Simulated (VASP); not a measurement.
# Mg2ZnO3 (Immm) in VASP: single point with PBE

Aim: the single point of Mg2ZnO3 with PBE.

Everything below comes from runs of VASP 6.6.1. Logs are shortened: lines on timing, memory, paths and dates and some standing lists are left out, and cuts for length are marked.

## (1) Starting point

Symmetry: Immm, No. 71, orthorhombic system. The conventional cell has a = 3.029 Å, b = 4.275 Å, c = 9.071 Å, α = 90.00°, β = 90.00°, γ = 90.00°. Around Mg (site symmetry mm2) lie 6 O at 2.12 to 2.14 Å. Zn (site symmetry mmm) is surrounded by 6 O at 2.14 to 2.17 Å. O (site symmetry mm2) has 4 Mg at 2.12 to 2.14 Å and 2 Zn at 2.17 Å as nearest neighbours. O (site symmetry mmm) is surrounded by 4 Mg at 2.13 Å and 2 Zn at 2.14 Å.

The cell was built by a generator and needn't be a form met in nature.

## (2) Single point, PBE

File INCAR:

```
PREC = Normal ; ENCUT = 520
EDIFF = 1E-5 ; ISMEAR = 0
SIGMA = 0.05 ; LREAL = Auto
LASPH = T ; NELM = 80
ALGO = Fast ; ISIF = 2
LWAVE = F ; LCHARG = F
GGA = PE
```

File KPOINTS:

```
Automatic mesh
0
Gamma
  7 7 7
```

File POSCAR:

```
Mg2ZnO3
1.0
   -1.5142800000      2.1377000000      4.5355900000
    3.0285600000     -4.2754000000      9.0711800000
    1.5142800000      2.1377000000     -4.5355900000
Mg Zn O
4 2 6
Direct
    0.3343660000      0.1671830000      0.0000000000
    0.3343660000      0.6671830000      0.0000000000
    0.6656340000      0.3328170000      0.0000000000
    0.6656340000      0.8328170000      0.0000000000
    0.0000000000      0.0000000000      0.0000000000
    0.0000000000      0.5000000000      0.0000000000
    0.1715510000      0.3357755000      0.5000000000
    0.1715510000      0.8357755000      0.5000000000
    0.8284490000      0.1642245000      0.5000000000
    0.8284490000      0.6642245000      0.5000000000
    0.5000000000      0.0000000000      0.5000000000
    0.5000000000      0.5000000000      0.5000000000
```

Potentials or basis: VASP PAW PBE potentials, release 64 (Mg, Zn, O).

Started as:

```sh
$ cat potpaw_PBE.64/Mg/POTCAR potpaw_PBE.64/Zn/POTCAR potpaw_PBE.64/O/POTCAR > POTCAR
$ mpirun -np 1 vasp_std > vasp.out
```

OUTCAR:

```text
PREC = Normal
   ENCUT = 520
   EDIFF = 1E-5
   ISMEAR = 0
   LREAL = Auto
   LASPH = T
   NELM = 80
   ISIF = 2
   GGA = PE

 ion  position               nearest neighbor table
   1  0.334  0.167  0.000-   7 2.12   8 2.12  12 2.13  11 2.13   9 2.14   9 2.14   3 3.00   5 3.02
                             5 3.02   6 3.02   6 3.02   2 3.03   2 3.03   5 3.03   3 3.03   3 3.03
   2  0.334  0.667  0.000-   8 2.12   7 2.12  11 2.13  12 2.13  10 2.14  10 2.14   4 3.00   6 3.02
                             6 3.02   5 3.02   5 3.02   1 3.03   1 3.03   6 3.03   3 3.03   4 3.03
   3  0.666  0.333  0.000-   9 2.12  10 2.12  11 2.13  12 2.13   7 2.14   7 2.14   1 3.00   5 3.02
                             6 3.02   6 3.02   5 3.02   4 3.03   4 3.03   6 3.03   2 3.03   1 3.03
   4  0.666  0.833  0.000-  10 2.12   9 2.12  12 2.13  11 2.13   8 2.14   8 2.14   2 3.00   6 3.02
                             5 3.02   5 3.02   6 3.02   3 3.03   3 3.03   5 3.03   1 3.03   2 3.03
   5  0.000  0.000  0.000-  11 2.14  11 2.14  10 2.17   7 2.17   9 2.17   8 2.17   4 3.02   1 3.02
                             4 3.02   2 3.02   3 3.02   1 3.02   2 3.02   3 3.02   6 3.03   6 3.03
   6  0.000  0.500  0.000-  12 2.14  12 2.14   9 2.17   8 2.17  10 2.17   7 2.17   3 3.02   2 3.02
                             3 3.02   1 3.02   4 3.02   2 3.02   1 3.02   4 3.02   5 3.03   5 3.03
   7  0.172  0.336  0.500-   1 2.12   2 2.12   3 2.14   3 2.14   5 2.17   6 2.17
   8  0.172  0.836  0.500-   2 2.12   1 2.12   4 2.14   4 2.14   6 2.17   5 2.17
   9  0.828  0.164  0.500-   3 2.12   4 2.12   1 2.14   1 2.14   6 2.17   5 2.17
  10  0.828  0.664  0.500-   4 2.12   3 2.12   2 2.14   2 2.14   5 2.17   6 2.17
  11  0.500  0.000  0.500-   3 2.13   2 2.13   1 2.13   4 2.13   5 2.14   5 2.14
  12  0.500  0.500  0.500-   4 2.13   1 2.13   2 2.13   3 2.13   6 2.14   6 2.14

  LATTYP: Found a base centered monoclinic cell.
 ALAT       =     9.5633928219
 B/A-ratio  =     0.4470589130
 C/A-ratio  =     0.6333651783
 COS(beta)  =    -0.3166825892

  Lattice vectors:

 A1 = (  -1.5142800000,   2.1377000000,   4.5355900000)
 A2 = (  -1.5142800000,  -2.1377000000,   4.5355900000)
 A3 = (   6.0571200000,   0.0000000000,   0.0000000000)

Analysis of symmetry for initial positions (statically):
=====================================================================
 Subroutine PRICEL returns following result:

  LATTYP: Found a body centered orthorhombic cell.
 ALAT       =     3.0285600000
 B/A-ratio  =     1.4116940064
 C/A-ratio  =     2.9952122461

  Lattice vectors:

 A1 = (  -1.5142800000,   2.1377000000,   4.5355900000)
 A2 = (   1.5142800000,  -2.1377000000,   4.5355900000)
 A3 = (   1.5142800000,   2.1377000000,  -4.5355900000)

   2 primitive cells build up your supercell.

 Routine SETGRP: Setting up the symmetry group for a
 base centered monoclinic supercell.

 Subroutine GETGRP returns: Found  4 space group operations
 (whereof  4 operations were pure point group operations)
 out of a pool of  4 trial point group operations.

The static configuration has the point symmetry C_2h.

Analysis of symmetry for dynamics (positions and initial velocities):
=====================================================================
 Subroutine PRICEL returns following result:

  LATTYP: Found a body centered orthorhombic cell.
 ALAT       =     3.0285600000
 B/A-ratio  =     1.4116940064
 C/A-ratio  =     2.9952122461

  Lattice vectors:

 A1 = (  -1.5142800000,   2.1377000000,   4.5355900000)
 A2 = (   1.5142800000,  -2.1377000000,   4.5355900000)
 A3 = (   1.5142800000,   2.1377000000,  -4.5355900000)

   2 primitive cells build up your supercell.

 Routine SETGRP: Setting up the symmetry group for a
 base centered monoclinic supercell.

 Subroutine GETGRP returns: Found  4 space group operations
 (whereof  4 operations were pure point group operations)
 out of a pool of  4 trial point group operations.

The dynamic configuration has the point symmetry C_2h.

 Subroutine INISYM returns: Found  4 space group operations
 (whereof  4 operations are pure point group operations),
 and found     2 'primitive' translations

----------------------------------------------------------------------------------------

                                     Primitive cell

  volume of cell :      58.7282
[... 37 lines left out ...]
     0.000000000  0.033413749  0.015748463     0.142857143  0.000000000  0.000000000
     0.023584995  0.000000000  0.007874232     0.000000000  0.142857143  0.000000000
     0.047169989  0.033413749  0.000000000     0.000000000  0.000000000  0.142857143

  Length of vectors
     0.036939041  0.024864744  0.057805592

  Shift w.r.t. Gamma in fractional coordinates (k-lattice)
     0.000000000  0.000000000  0.000000000

 Subroutine IBZKPT returns following result:
 ===========================================

 Found    100 irreducible k-points:

 Following reciprocal coordinates:
            Coordinates               Weight
  0.000000  0.000000  0.000000      1.000000
  0.142857 -0.000000  0.000000      4.000000
  0.285714  0.000000 -0.000000      4.000000
  0.428571  0.000000  0.000000      4.000000
 -0.000000  0.142857  0.000000      2.000000
  0.142857  0.142857  0.000000      4.000000
[... 16 lines left out ...]
 -0.428571  0.428571  0.000000      4.000000
 -0.285714  0.428571  0.000000      4.000000
 [... further k-points ...]
   k-points           NKPTS =    100   k-points in BZ     NKDIM =    100   number of bands    NBANDS=     41
   number of dos      NEDOS =    301   number of ions     NIONS =     12
   total plane-waves  NPLWV =  54000
   dimension x,y,z NGX =    30 NGY =   60 NGZ =   30
   dimension x,y,z NGXF=    60 NGYF=  120 NGZF=   60
   ions per type =               4   2   6
   NGX,Y,Z   is equivalent  to a cutoff of   9.52,  9.52,  9.52 a.u.
   NGXF,Y,Z  is equivalent  to a cutoff of  19.04, 19.04, 19.04 a.u.
 SYSTEM =  unknown system
   PREC   = normal    normal or accurate (medium, high low for compatibility)
   ISTART =      0    job   : 0-new  1-cont  2-samecut
   ICHARG =      2    charge: 1-file 2-atom 10-const
   ISPIN  =      1    spin polarized calculation?
   LNONCOLLINEAR =      F non collinear calculations
   LSORBIT =      F    spin-orbit coupling
   LASPH  =      T    aspherical Exc in radial PAW
   ENCUT  =  520.0 eV  38.22 Ry    6.18 a.u.   9.74 19.48  9.74*2*pi/ulx,y,z
   NELM   =     80;   NELMIN=  2; NELMDL= -5     # of ELM steps
   EDIFF  = 0.1E-04   stopping-criterion for ELM
   LREAL  =      T    real-space projection
   EDIFFG = 0.1E-03   stopping-criterion for IOM
   NSW    =      0    number of steps for IOM
   IBRION =     -1    ionic relax: 0-MD 1-quasi-New 2-CG
   NFREE  =      0    steps in history (QN), initial steepest desc. (CG)
   ISIF   =      2    stress and relaxation
   ISYM   =      2    0-nonsym 1-usesym 2-fastsym
   POTIM  = 0.5000    time-step for ionic-motion
   TEBEG  =    0.0;   TEEND  =   0.0 temperature during run
   PSTRESS=    0.0 pullay stress
   NELECT =      68.0000    total number of electrons
   NUPDOWN=      -1.0000    fix difference up-down
   EMIN   =  10.00;   EMAX   =-10.00  energy-range for DOS
   EFERMI =   0.00;   METHOD = LEGACY
   ISMEAR =     0;   SIGMA  =   0.05  broadening in eV -4-tet -1-fermi 0-gaus
   EFERMI_NEDOS =   21; number of points for ismear=-14 and -15
   IALGO  =     68    algorithm
   IMIX   =      4    mixing-type and parameters
     AMIX     =   0.40;   BMIX     =  1.00
     AMIX_MAG =   1.60;   BMIX_MAG =  1.00
  volume/ion in A,a.u.               =       9.79        66.05
  Fermi-wavevector in a.u.,A,eV,Ry     =   1.364433  2.578405 25.329661  1.861678
  Thomas-Fermi vector in A             =   2.490749
   LORBIT       =      0    0 simple, 1 ext, 2 COOP (PROOUT), +10 PAW based schemes
   GGA     = PE    functional components
   LHFCALC =     F    Hartree Fock is set to
   AEXX    =    0.0000 exact exchange contribution
   IVDW    =     0    specifies the selected vdW correction
   LEPSILON=     F    determine dielectric tensor
   LRPA    =     F    only Hartree local field effects (RPA)
 non-spin polarized calculation
 RMM-DIIS sequential band-by-band and
 Gauss-broadening in eV      SIGMA  =   0.05
  energy-cutoff  :      520.00
  volume of cell :      117.46
 maximum number of plane-waves:      3179
   NGX = 19   NGY = 39   NGZ = 19

 number of electron      67.9999953 magnetization

 Free energy of the ion-electron system (eV)
  ---------------------------------------------------
  ext. energy  EPLUGINS =         0.00000000
  ---------------------------------------------------
  free energy    TOTEN  =       -64.98027456 eV

  energy without entropy =      -64.98027456  energy(sigma->0) =      -64.98027456

 E-fermi :   3.2570     XC(G=0): -11.3398

 val. band max:        2.9815322573   @ k =   0.4286  -0.2857   0.1429
 cond. band min:       5.6689780581   @ k =   0.0000   0.0000   0.0000
 fundamental gap:      2.6874458008
 Fermi energy:         3.2570041400

 k-point     1 :       0.0000    0.0000    0.0000
  band No.  band energies     occupation
      1     -14.7442      2.00000
      2     -13.6173      2.00000
      3     -13.4396      2.00000
      4     -13.3843      2.00000
      5     -13.2915      2.00000
      6     -13.2319      2.00000
[... 1045 lines left out ...]
     40      12.0180      0.00000
     41      12.6874      0.00000

 [... further k-points ...]

------------------------ aborting loop because EDIFF is reached ----------------------------------------

  FORCE on cell =-STRESS in cart. coord.  units (eV):
  Direction    XX          YY          ZZ          XY          YZ          ZX
  --------------------------------------------------------------------------------------
  -------------------------------------------------------------------------------------
  Total       -0.0157731     -0.0723182     -0.0180022      0.0000000      0.0000000     -0.0009863
  in kB       -0.2151553     -0.9864646     -0.2455610      0.0000000      0.0000000     -0.0134537
  external PRESSURE =      -0.4823936 kB  Pullay stress =       0.0000000 kB

 VOLUME and BASIS-vectors are now :
 -----------------------------------------------------------------------------
  energy-cutoff  :      520.00
  volume of cell :      117.46
      direct lattice vectors                 reciprocal lattice vectors
    -1.514280000  2.137700000  4.535590000     0.000000000  0.233896244  0.110239241
     3.028560000 -4.275400000  9.071180000     0.165094963  0.000000000  0.055119621
     1.514280000  2.137700000 -4.535590000     0.330189925  0.233896244  0.000000000

 POSITION                                       TOTAL-FORCE (eV/Angst)
 -----------------------------------------------------------------------------------
      0.00000      0.00000      3.03309         0.000007     -0.000000     -0.003602
      1.51428     -2.13770      7.56868         0.000007     -0.000000     -0.003602
      0.00000      0.00000      6.03809        -0.000007      0.000000      0.003602
      1.51428     -2.13770     10.57368        -0.000007      0.000000      0.003602
      0.00000      0.00000      0.00000         0.000000     -0.000000      0.000000
      1.51428     -2.13770      4.53559         0.000000     -0.000000      0.000000
      1.51428      0.00000      1.55617        -0.000045      0.000000     -0.004910
      3.02856     -2.13770      6.09176        -0.000045      0.000000     -0.004910
      0.00000      2.13770      2.97942         0.000045     -0.000000      0.004910
      1.51428     -0.00000      7.51501         0.000045     -0.000000      0.004910
      0.00000      2.13770      0.00000         0.000000     -0.000000      0.000000
      1.51428      0.00000      4.53559         0.000000     -0.000000      0.000000
 -----------------------------------------------------------------------------------
    total drift:                                0.000000     -0.000000      0.000000

  FREE ENERGIE OF THE ION-ELECTRON SYSTEM (eV)
  ---------------------------------------------------
  free  energy   TOTEN  =       -64.9802745649 eV

  energy  without entropy=      -64.9802745649  energy(sigma->0) =      -64.98027456
```

Wall time 11 min (1 thread of Intel Xeon Platinum 8259CL at 2.50GHz (Skylake/Cascade Lake), shared host); peak memory 0.43 GiB.

What came out:

```yaml
Free_energy: -64.9803 eV
Pressure: 0.0 GPa
Largest_force: 0.005 eV/Å
Band_gap_on_the_k_mesh: 2.69 eV
```

Forces in eV/Å, atoms in the order of the input:
```
Mg   0.000  0.000 -0.004
Mg   0.000  0.000 -0.004
Mg   0.000  0.000  0.004
Mg   0.000  0.000  0.004
Zn   0.000  0.000  0.000
Zn   0.000  0.000  0.000
O    0.000  0.000 -0.005
O    0.000  0.000 -0.005
O    0.000  0.000  0.005
O    0.000  0.000  0.005
O    0.000  0.000  0.000
O    0.000  0.000  0.000
```

Stress tensor (GPa, compression positive):
```
-0.02  0.00  0.00
 0.00 -0.10  0.00
 0.00  0.00 -0.02
```

Caveat: an odd mesh through Γ misses points on the zone boundary, where band edges often lie. Expect the measured gap to be larger: semilocal functionals such as PBE lack the derivative discontinuity.
